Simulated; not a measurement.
**CaBr2: the band gap up the ladder of functionals**

An exercise on one series of results from a longer session: the logs are not shown, and one member is left open.

The runs shown are made with an electronic-structure code. PAW datasets, plane waves. No spin polarisation and no zero-point or thermal motion; the cell was built from a prototype and may be hypothetical.

**The cell**

The cell was relaxed beforehand with r2SCAN.

In-plane lattice: a = 4.077 Å, b = 4.077 Å, γ = 120.0°; thickness between the outer nuclei 3.50 Å. Around Ca lie 6 Br at 2.93 Å; around Br lie 3 Ca at 2.93 Å.

The structure in full:

```xyz
3
Lattice="4.0772 0.0000 0.0000 -2.0386 3.5310 0.0000 0.0000 0.0000 31.1866" Properties=species:S:1:pos:R:3 pbc="T T F"
Ca    0.0000    2.3540    9.0000
Br    2.0386    1.1770   10.7512
Br    2.0386    1.1770    7.2488
```
The sheet repeats along a and b alone.

The first run:

Input file input.yaml:

```yaml
crystal:
  lattice:
    - [4.0771940872, 0.0, 0.0]
    - [-2.0385970436, 3.5309536557, 0.0]
    - [0.0, 0.0, 31.1865609568]
  atoms:
    - { symbol: Ca, position: [0.3333333333, 0.6666666667, 0.2885858435] }
    - { symbol: Br, position: [0.6666666667, 0.3333333333, 0.3447377369] }
    - { symbol: Br, position: [0.6666666667, 0.3333333333, 0.2324339501] }
  periodic: [true, true, false]
kpoints:
  mp_grid: { grid: [12, 12, 1] }
  band_path:
    path:
      - [0, 0, 0]
      - [0.5, 0, 0]
      - [0.3333333333333, 0.3333333333333, 0]
      - [0, 0, 0]
    npoints: 10
hamiltonian:
  xc: pbe
scf:
  occupations: { method: fermi_dirac, width: 0.02 }
  n_extra_bands: 4
output:
  forces: true
  stress: true
  eigenvalues: true
```

The run is started by

```sh
dft run input.yaml --threads 2 --pin off --max-ram 18432MiB --backend cpu --events-out ev --progress --plain --runs-dir out
```

Steps of the session up to this table: PBE band path; r2SCAN; HSE06 at the same geometry; Single point with PBE+SOC; PBE0; Single point with LDA; Single point with HSE06+SOC; LC-ωPBE; r2SCANh at the same geometry.

One of the session's tables, all rows but one given; the rest of the session is left out.

| level | gap (eV) |
| --- | --- |
| PBE | 4.23 |
| r2SCAN | 4.68 |
| HSE06 | ? |
| PBE+SOC | 4.12 |
| PBE0 | 6.20 |
| LDA | 4.03 |
| HSE06+SOC | 5.34 |
| LC-ωPBE | 10.66 |
| r2SCANh | 5.40 |

**Question.** Estimate the row for HSE06.

The run gave: gap (eV): 5.47. In the column «gap (eV)» it lies between r2SCANh (5.40) and PBE0 (6.20).

Meshes: PBE 12×12×1, r2SCAN 12×12×1, HSE06 6×6×1, PBE+SOC 12×12×1, PBE0 6×6×1, LDA 12×12×1, HSE06+SOC 6×6×1, LC-ωPBE 6×6×1, r2SCANh 6×6×1.

What this shows: LDA gives the least gap, 4.03 eV, and LC-ωPBE the largest, 10.66 eV. Against HSE06, PBE is short by 1.24 eV, at 77 % of it, and r2SCAN 86 %. PBE0 lies 0.74 eV above HSE06, which differs from it by screening the long-range exchange.

Caveats from the session: Warnings in the runs' records: stress exchange threshold loose, stress scf threshold loose, xc potential rough in thin density.

Time and hardware: 9 timed runs behind this (inputs of 3 atoms) needed 6.2 to 74 s of wall time each (median 20 s), on 2 threads of AMD EPYC 7R13 (Zen 3), plus one NVIDIA H100 GPU for 6 of the runs. For example: LDA single point, 6.2 s on 2 threads; PBE band structure, 8 s on 2 threads; r2SCAN single point, 16 s on 2 threads; r2SCANh single point, 29 s on one NVIDIA H100 GPU, with 2 threads; HSE06 single point, 53 s on one NVIDIA H100 GPU, with 2 threads; PBE0 single point, 54 s on one NVIDIA H100 GPU, with 2 threads. This isn't a like-for-like benchmark. The hosts were shared with other jobs. The program was a development build.
